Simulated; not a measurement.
A crystal relaxed with r2SCAN in a PAW code has space group R-3m:H (No. 166) and a = 4.125 Å, c = 21.061 Å.

```json
{"atom": "Na", "site": "3a", "x": "0.0000", "y": "0.0000", "z": "0.0000"}
{"atom": "Xx", "site": "3b", "x": "0.6667", "y": "0.3333", "z": "0.8333"}
{"atom": "Se", "site": "6c", "x": "0.3333", "y": "0.6667", "z": "0.9115"}
```

With r2SCAN the valence top lies at Γ–S₀ (0.50 of the way from Γ) and the conduction bottom at T, 0.93 eV higher; the smallest vertical gap, at T, is 1.16 eV. The PBE gap is indirect, 0.65 eV (Γ–S₀ (0.50 of the way from Γ) to T), below the direct gap of 0.92 eV at T. Meshes: r2SCAN 8×8×8, PBE 8×8×8.

**Question.** Which element is Xx?
A. Sb
B. Nb
C. Bi
D. N

**Answer.** A. Xx is Sb: NaSbSe2, ordered on the rocksalt lattice (R-3m) with 4 atoms a cell. Around Na lie 6 Se at 3.02 Å; around Sb lie 6 Se at 2.90 Å; around Se lie 3 Sb at 2.90 Å and 3 Na at 3.02 Å.

No spin polarisation and no zero-point or thermal motion; the cell was built from a prototype and may be hypothetical.

Spin-orbit coupling is left out, which matters wherever the heavy atoms make up the band edges.

Where an edge lies off the special points, it is a point of the mesh or the k point where a search put PBE's edge or least direct gap, reused for the other functionals, whose own edges may lie a little apart; PBE's own value is read along its path and can be a few hundredths of an eV high.

Timing: 5 timed runs behind this (inputs of 4 atoms) needed 5.4 to 33 s of wall time each (median 15 s), on 2 threads (processor not recorded). For example: PBE band structure, 7.4 s; r2SCAN single point, 15 s; r2SCAN relaxation, 29 s; PBE relaxation, 33 s. The times give a sense of scale, and aren't a controlled comparison. The program was a development build.
